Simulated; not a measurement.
NaFeO2-type NaLuSe₂

The computed numbers are results of PBEsol, scalar-relativistic (no spin polarisation) in a plane-wave PAW code at 420 eV, Γ-centred 10×10×10 mesh, 0.05 eV Gaussian smearing; PAW files: the program's generated set soft_2.

```cif
data_structure
_symmetry_space_group_name_H-M 'P 1'
_symmetry_Int_Tables_number 1
_cell_length_a 7.2774
_cell_length_b 7.2774
_cell_length_c 7.2774
_cell_angle_alpha 31.961
_cell_angle_beta 31.961
_cell_angle_gamma 31.961
_cell_volume 95.95
loop_
_atom_site_label
_atom_site_type_symbol
_atom_site_fract_x
_atom_site_fract_y
_atom_site_fract_z
_atom_site_occupancy
Na1 Na 0.50000 0.50000 0.50000 1
Lu1 Lu 0.00000 0.00000 0.00000 1
Se1 Se 0.25779 0.25779 0.25779 1
Se2 Se 0.74221 0.74221 0.74221 1
```

The cell came from substitution into a structure type; whether the compound takes it is for experiment to say.

The cell is relaxed to zero pressure at this level.

```
Space group                                           : R-3m (No. 166)
Volume                                                : 23.99 Å³/atom
Formation energy from the elements (0 K, uncorrected) : -1.66 eV/atom
```

Problem. Estimate the f electrons (orthogonalised atomic orbitals) at this level of theory (PBEsol).

Solution. Lu 13.99.

Problem. What does PBEsol give for the band gap?

Solution. 1.71 eV.

Formal charges Na⁺, Lu³⁺, Se²⁻ balance and leave closed shells on every ion, so a band insulator is expected, and the gap is 1.71 eV.

Within 0.6 eV of the edges the projected states are 93 % Se 4p at the top of the valence band and 81 % Lu 5d at the bottom of the conduction band. Crossing the gap moves an electron from the anion's filled p shell to the metal's empty orbitals, as in polar semiconductors.

Kohn–Sham gaps of semilocal functionals lie under measured ones, often by a third or more. Scalar-relativistic only: spin–orbit splittings of the heavy atoms' levels are missing.

Run time: the PBEsol single point behind this (4 atoms in its input) took 36 s on 4 threads (processor not recorded). The program was a development build.
